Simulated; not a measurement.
# GeS2: the cost of one run

Program: an electronic-structure code. Level of theory: DFT LDA, scalar-relativistic, plane waves, PAW. These are calculated values, not measurements.

### Step 1. The starting structure

Symmetry: Fm-3m, No. 225, cubic system. Conventional cell: a = 6.113 Å, b = 6.113 Å, c = 6.113 Å, α = 90.00°, β = 90.00°, γ = 90.00°. Around Ge (site symmetry m-3m) lie 8 S at 2.65 Å. S (site symmetry -43m) has 4 Ge at 2.65 Å as nearest neighbours.

Coordinates:

```xyz
3
Lattice="0.0000 3.0566 3.0566 3.0566 0.0000 3.0566 3.0566 3.0566 0.0000" Properties=species:S:1:pos:R:3 pbc="T T T"
Ge    0.0000    0.0000    0.0000
S     1.5283    1.5283    1.5283
S     4.5849    4.5849    4.5849
```

The cell was made up by rule, so the compound may not exist in this form.

This is a trial structure, the fluorite prototype, and another one may lie lower.

### Step 2. Coarse point 1 of the search for the rest volume

Input file input.yaml:

```yaml
crystal:
  lattice:
    - [0.0, 3.0566077951, 3.0566077951]
    - [3.0566077951, 0.0, 3.0566077951]
    - [3.0566077951, 3.0566077951, 0.0]
  atoms:
    - { symbol: Ge, position: [0.0, 0.0, 0.0] }
    - { symbol: S, position: [0.25, 0.25, 0.25] }
    - { symbol: S, position: [0.75, 0.75, 0.75] }
basis:
  ecutwfc: 420
kpoints:
  mp_grid: { grid: [6, 6, 6] }
hamiltonian:
  xc: lda
scf:
  occupations: { method: gaussian, width: 0.05 }
output:
  forces: true
  stress: true
  eigenvalues: true
```

On the command line:

```sh
dft run input.yaml --threads 1 --pin off --max-ram 1228MiB --backend cpu --events-out ev --progress --plain --runs-dir out
```

**Question.** How long does this run take on 1 thread of an Arm CPU, shared host, and how much memory does it need?

About 2 s, with a peak of 0.33 GiB.
